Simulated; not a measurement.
All numbers below come from DFT PBE, scalar-relativistic, plane waves, PAW. All cells share a 420 eV cutoff and Γ-centred k meshes spaced at most about 0.3 Å⁻¹ (about 0.25 or finer for metals, 2π included). No spin polarisation.

Temperature and zero-point effects are left out.

Compare these two cells of Ta2Si2Ge, each relaxed at this level.

A.

```yaml
crystal:
  lattice:
    - [3.01170, 0.00000, 0.00000]
    - [-1.50585, 2.60821, 0.00000]
    - [0.00000, 0.00000, 10.68369]
  atoms:
    - { symbol: Ta, position: [0.33333, 0.66667, 0.70702] }
    - { symbol: Ta, position: [0.66667, 0.33333, 0.29298] }
    - { symbol: Si, position: [0.00000, 0.00000, 0.10853] }
    - { symbol: Si, position: [0.00000, 0.00000, 0.89147] }
    - { symbol: Ge, position: [0.00000, 0.00000, 0.50000] }
```

B.

```yaml
crystal:
  lattice:
    - [-1.67446, 1.67446, 8.84240]
    - [1.67446, -1.67446, 8.84240]
    - [1.67446, 1.67446, -8.84240]
  atoms:
    - { symbol: Ta, position: [0.20182, 0.20182, 0.00000] }
    - { symbol: Ta, position: [0.79818, 0.79818, 0.00000] }
    - { symbol: Si, position: [0.64158, 0.64158, 0.00000] }
    - { symbol: Si, position: [0.35841, 0.35841, 0.00000] }
    - { symbol: Ge, position: [0.50000, 0.50000, 0.00000] }
```

**Question.** Which would you expect to be lower, and how large is the difference?

**Answer.** A is lower, by 64 meV/atom. A has space group P-3m1 (No. 164), 16.8 Å³/atom and no gap on its mesh; B has space group I4/mmm (No. 139), 19.8 Å³/atom and no gap. Counting Ge or Si atoms around Ta (for each partner element, those within 1.25 times its shortest distance or 1.15 times the sum of covalent radii, where it is the nearest in units of that sum or under 1.3), A has Ta 6 and B has Ta 5. A holds Si–Si pairs (shortest 2.32 Å); in B the shortest Si–Si distance is 3.35 Å. The denser one is the lower, and pressure would at first widen the difference. Even the lower one lies +0.04 eV/atom against the reference forms of the elements (uncorrected), so neither is stable at this level. In A, Ta has 3 Si at 2.63 Å, 3 Ge at 2.81 Å and 6 Ta at 3.01 Å; Si is surrounded by 1 Si at 2.32 Å, 3 Ta at 2.63 Å and 6 Si at 3.01 Å; Ge has 6 Ta at 2.81 Å and 6 Ge at 3.01 Å. In B, Ta has 4 Si at 2.60 Å, 1 Si at 2.77 Å, 4 Ta at 2.92 Å and 4 Ta at 3.35 Å; Si has 1 Ge at 2.50 Å, 4 Ta at 2.60 Å and 1 Ta at 2.77 Å; Ge has 2 Si at 2.50 Å. Both come from invented guesses. Shaken at random and relaxed again, A falls into a cell with space group Cm (No. 8), 127 meV/atom lower and the lowest form computed, so it is a saddle point or a shallow minimum.

These runs have no spin–orbit coupling, which can matter for Ta. Cells without such a test can be saddle points. Some types were kept out of the candidates beforehand, so the set may lack a known form.
